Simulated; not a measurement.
**Ti₅Ge₃ at a changed volume: Electrostatic potentials at the Ti nuclei**

Cell: an entry of the Crystallography Open Database (COD), relaxed with PBE at fixed cell and then changed (volume scaled by 1.04, ions relaxed).

Space group P6_3/mcm (No. 193); a = 7.6362, c = 5.2917 Å, γ = 120.00°.

| site | Wyckoff | site symmetry | x | y | z |
| --- | --- | --- | --- | --- | --- |
| Ti1 | 4d | 3.2 | 0.3333 | 0.6667 | 0.0000 |
| Ti5 | 6g | m2m | 0.2521 | 0.0000 | 0.2500 |
| Ge | 6g | m2m | 0.6110 | 0.0000 | 0.2500 |

One atom of each set is listed.

Level of theory: DFT, PBE, plane waves and PAW, scalar-relativistic, 420 eV cutoff, Γ-centred 6×6×7 k-points, Fermi–Dirac smearing 0.05 eV.

The potential at a nucleus is that of all electrons and the other nuclei. A higher potential binds the core electrons more strongly, so differences between sites of one element are the initial-state part of core-level shifts.

Q: Rank the Ti sites by the potential at the nucleus, lowest first, and give each against the lowest.
A. Ti5: 5 Ge at 2.61–2.84 Å, 10 Ti at 3.19–3.33 Å
B. Ti1: 8 Ti at 2.65–3.19 Å, 6 Ge at 2.71 Å

A: B (0.00 V), A (0.69 V).

Run time: the run behind this (16 atoms in its input) took 40 s of wall time on 4 threads of Intel Xeon Platinum 8375C (Ice Lake), with a peak memory of 1.6 GiB. The command was `dft run input.yaml --threads 4 --pin off --max-ram 8192MiB --backend cpu --events-out ev --progress --plain --runs-dir out`. The host was shared, and the program was a development build.
